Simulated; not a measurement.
# Strain and the gap of CsI (CsCl type)

CsI, CsCl type, relaxed with r2SCAN. Space group Pm-3m (No. 221), cubic; conventional cell a = 4.608 Å, 48.93 Å³ an atom. Cs has 8 I at 3.99 Å; I has 8 Cs at 3.99 Å.

The axes x, y and z are those of this cell:
```yaml
crystal:
  lattice:
    - [4.60814, 0.00000, 0.00000]
    - [0.00000, 4.60814, 0.00000]
    - [0.00000, 0.00000, 4.60814]
  atoms:
    - { symbol: Cs, position: [0.00000, 0.00000, 0.00000] }
    - { symbol: I, position: [0.50000, 0.50000, 0.50000] }
```

Unstrained: PBE gives an indirect gap of 3.802 eV, from M to Γ; the least direct gap is 3.891 eV at Γ. With r2SCAN the valence top lies at M and the conduction bottom at Γ, 4.517 eV higher; the smallest vertical gap, at Γ, is 4.607 eV. HSE06 gives an indirect gap of 4.794 eV, from M to Γ; the least direct gap is 4.891 eV at Γ. Meshes: PBE 6×6×6, r2SCAN 6×6×6, HSE06 4×4×4. Strains are changes of length per length. After each strain the atoms were relaxed again with r2SCAN within the symmetry that the strain leaves, so tilts or polar shifts that break it weren't tested; points keep the names that they have in the unstrained zone. No spin polarisation and no zero-point or thermal motion.

Changes of the least gap in eV (an overlap counts as a negative gap):
```tsv
strain	volume change (%)	space group	PBE	r2SCAN	HSE06	energy rise, r2SCAN (meV/atom)
isotropic -2.56 % on every length	-7.5	Pm-3m	+0.265	+0.028	+0.272	12.8
epitaxial -1.11 % in the plane normal to [111], free normal strain +1.01 %	-1.2	R-3m	+0.039	+0.044	+0.043	1.0
uniaxial -4.54 % along z	-4.5	P4/mmm	-0.047	-0.147	-0.050	8.5
```

Isotropic -2.56 % on every length. HSE06: the gap goes from 4.794 to 5.066 eV (+0.272 eV). Stress change with r2SCAN, compression positive: xx +1.17, yy +1.17, zz +1.17 GPa. For HSE06, dE_g/d ln V = -3.5 eV over this step.

Epitaxial -1.11 % in the plane normal to [111], free normal strain +1.01 %. HSE06: the gap goes from 4.794 to 4.837 eV (+0.043 eV). Stress change with r2SCAN, compression positive: xx +0.17, yy +0.17, zz +0.17, xy -0.09, xz -0.09, yz -0.09 GPa.

Uniaxial -4.54 % along z, other directions held. HSE06: the gap goes from 4.794 to 4.744 eV (-0.050 eV). Stress change with r2SCAN, compression positive: xx +0.34, yy +0.34, zz +1.24 GPa.

No spin-orbit coupling is included; it can move band edges with weight on the heavy atoms by tenths of an eV.

The meshes of the hybrids are coarse, so their gaps aren't converged to the digits shown.

Wall times with 2 atoms in the input: PBE band structure, 2 s on 2 threads; PBE single point (3 runs), 2.4 to 3.5 s each on 4 threads; PBE relaxation, 4.2 s on 2 threads; r2SCAN single point (4 runs), 3.3 to 7 s each on 2 to 4 threads; r2SCAN relaxation, 9.3 s on 2 threads; HSE06 single point (4 runs), 34 to 74 s each on 2 to 4 threads. The processor wasn't recorded. Launch command of the longest: `dft run input.yaml --threads 4 --pin off --max-ram 3686MiB --backend cpu --events-out ev --progress --plain --runs-dir out`. Each time covers all that its run computed. The program was a development build.
